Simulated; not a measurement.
# What relativity does to OsRu

```yaml
crystal:
  lattice:
    - [2.73504, 0.00000, 0.00000]
    - [-1.36752, 2.36862, 0.00000]
    - [0.00000, 0.00000, 4.32818]
  atoms:
    - { symbol: Ru, position: [0.00000, 0.00000, 0.00000] }
    - { symbol: Os, position: [0.33333, 0.66667, 0.50000] }
```

The cell comes from a relaxation on PAW files under the same functional, begun from a database entry that needn't be the ground state.

All-electron LAPW under PBE, with a Γ-centred 17×17×10 k mesh, Fermi–Dirac smearing of 0.05 eV, no spin polarisation. The basis error target is 0.5 meV/atom. The same cell is solved at each level of relativity (Schrödinger's equation, the scalar-relativistic one, Dirac's), and each level may then relax the cell.

The elements are taken as Os hcp, Ru hcp, each relaxed on PAW files under the same functional and computed by the same method as the compound; zero-point and thermal terms are left out. Formation energies keep the scalar-relativistic cells of compound and elements, so at the other levels neither side is at rest.

```
                   level  P at the cell (GPa)  gap (eV)  ΔE(formation) at the fixed cells (eV/atom)  relaxed V (Å³/atom)
     scalar-relativistic                -0.05      0.00                                      -0.008                14.02
        non-relativistic                 20.6      0.00                                      -0.001                14.93
with spin–orbit coupling                    ?      0.00                                           –                    –
```

Question: What belongs in the row "with spin–orbit coupling", column "P at the cell (GPa)"?

Answer: 0.27.

Question: Does scalar relativity shrink or swell this crystal?

Answer: It shrinks it by 6.1 % in volume against the non-relativistic cell.

Question: How do the Löwdin populations move when relativity is switched off?

Answer: Ru 5s 0.83 → 0.77, Ru 4d 7.19 → 7.28, Os 6s 0.94 → 0.78, Os 5d 6.85 → 7.08 electrons an atom. The projections hold only the shells that the free atoms fill, so charge of other character is partly counted to these shells and partly left out.

Timing: 5 timed runs behind this (inputs of 2 atoms) took 1.7 to 13 min of wall time each (median 3.6 min), on 2 threads of Arm Neoverse V2. Launch command: `dft run input.yaml --threads 2 --pin off --max-ram 5120MiB --backend cpu --events-out ev --progress --plain --runs-dir out`. The hosts were shared, so the times are rough. The program was a development build.
